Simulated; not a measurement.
## Si started midway between two neighbours in cubic perovskite SrTiO3, 41 atoms, charge 0

All numbers come from an electronic-structure code (PAW, plane waves, no spin–orbit coupling) at the single k point (¼, ¼, ¼) without its symmetry partners. The atoms were relaxed with PBEsol in a fixed cell; other functionals are single points on those atoms unless said otherwise. The valence top and gap of the host come from its small cell on a dense mesh, with the band extrema sought between the mesh points, lined up by the mean potential, PBEsol gap 1.85 eV, r²SCAN gap 2.29 eV.

Cell: a = 7.783 Å, b = 7.783 Å, c = 7.783 Å, α = 90.00°, β = 90.00°, γ = 90.00°.

Nearest atoms after relaxation, from the placed atom (for vacancies from the middle of the vacant sites): O at 1.71 Å, O at 1.71 Å, O at 1.76 Å, Ti at 2.36 Å, Sr at 2.48 Å, Sr at 2.81 Å, O at 2.86 Å, O at 2.87 Å.

Chemical potentials μ are those of reference phases of the elements at zero temperature by the same functional (the usual solids, diamond for C, grey Sn, and the molecules H2, N2, O2, F2, Cl2, Br2 and S8).

```
functional  E(defect) − E(host) − Σ nμ + q·E_VBM (eV)  monopole (eV)  alignment (eV)  formation energy at E_F = VBM (eV)  moment (μB)                             wall time, shared host
    PBEsol                                       5.82           0.00            0.00                                5.82  0 (no spin)  49 s on 8 threads of Platinum 8259CL (relaxation)
    r²SCAN                                       7.00           0.00            0.00                                7.00  0 (no spin)               17 s on 8 threads of Platinum 8259CL
```

r²SCAN one-electron levels near the gap (the ten most localised at most), from the host's valence top:

| level (eV) | spin | filling | atoms sharing it | element of the atom with most weight |
| --- | --- | --- | --- | --- |
| -0.27 | both | 2.00 | 17.6 | spread |
| -0.21 | both | 2.00 | 14.9 | spread |
| -0.10 | both | 2.00 | 16.9 | spread |
| 2.03 | both | 2.00 | 5.0 | Si |

The runs had no spin polarisation though PBEsol leaves holes or close levels at the Fermi level; a state of higher spin may be lower.

All elements are taken at their own reference at once; growth conditions shift these energies, within the limits that competing phases set.

The ideal cubic host may itself distort, and that gain is in these energies.

One k point and a cell of this size can leave errors of several tenths of an eV in such numbers.

Hardware used for the timed runs behind this: 8 threads of Arm Neoverse V2 or Intel Xeon Platinum 8259CL, plus one NVIDIA GB300 GPU for one of the runs. The machines were shared with other jobs. The program was a development build.
